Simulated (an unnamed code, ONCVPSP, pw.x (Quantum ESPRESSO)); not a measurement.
**rubidium (Rb): does the ONCV potential hold in the solid?**

```json
{
  "Element": "Rb",
  "Generator": "ONCVPSP 4.0.1",
  "Type": "optimised norm-conserving Vanderbilt (ONCV)",
  "Functional": "PBEsol",
  "Relativity": "scalar-relativistic",
  "Frozen core": "[Ar] 3d10",
  "Valence charge": "9",
  "Reference configuration": "4s2 4p6 5s1",
  "Partial waves": "4s+5s: rc 2.30 bohr, ncon 3, nbas 7, qcut 4.1 1/bohr, 2 projectors; 4p: rc 2.25 bohr, ncon 5, nbas 8, qcut 6.7 1/bohr, 2 projectors, debl 3.4 Ha; d scattering state at 0.44 Ha: rc 2.00 bohr, ncon 4, nbas 7, qcut 5.5 1/bohr, 2 projectors, debl 0.6 Ha",
  "Local potential": "polynomial inside 1.90 bohr (lpopt 5, dvloc0 -1 Ha)",
  "Core correction": "Teter function, parameters optimised by the program"
}
```

Atomic tests: cutoffs needed: 13 Ha and 17 Ha (the cutoffs (Ha) at which the residual kinetic energy of the hardest occupied pseudo-wave falls to 1 and 0.1 mHa per electron); ghost test: no bound ghost flagged; no localised positive-energy state flagged; largest excitation error: +0.6 meV (all-electron minus pseudo) for 4s2 4p5 5s1, out of 4 test configurations.

Crystal test: fcc Rb in pw.x 7.5, no spin, 8³ k-points, Fermi–Dirac smearing 0.01 Ry, cutoffs 50/200 Ry. The reference is all-electron LAPW (unnamed code) with the same functional, mesh and smearing; V0 and B0 come from Birch–Murnaghan fits to the pressures at five volumes. Errors are pseudo minus all-electron; Δ is the rms difference of the E(V) curves that follow from these fits, minima aligned, over ±6 % about the mean V0. Mesh and smearing are coarse, so the numbers serve the comparison and aren't converged zero-temperature values; the lattice is a test structure that the element need not adopt.

All-electron: a0 = 7.037 Å (V0 = 87.11 Å³/atom), B0 = 2.8 GPa.

Task: How far does the potential miss the all-electron equation of state?

Result: mean pressure error (GPa): -0.00; a0 (Å): 7.035; a0 error (%): -0.03; B0 error (%): +0.3; Δ (meV/atom): 0.0.

```csv
V (Å³/atom),P all-electron (GPa),P pseudo (GPa)
82.839,0.16,0.15
85.019,0.07,0.07
87.199,-0.00,-0.01
89.379,-0.07,-0.07
91.559,-0.13,-0.13
```

Task: At the middle volume, how do free energy and pressure move when the wave cutoff is lowered (ecutrho kept at four times it)?

Result:

```tsv
cutoff (Ry)	shift of F (meV/atom)	shift of P (GPa)
22	+283.0	-1.20
30	+49.5	-0.49
40	+1.4	-0.03
```

The run at the middle volume (29 k-points, 7 iterations) took about 25 s on one core of a shared host (Intel(R) Xeon(R) 6975P-C, 192 threads, 378 GiB, load 121).
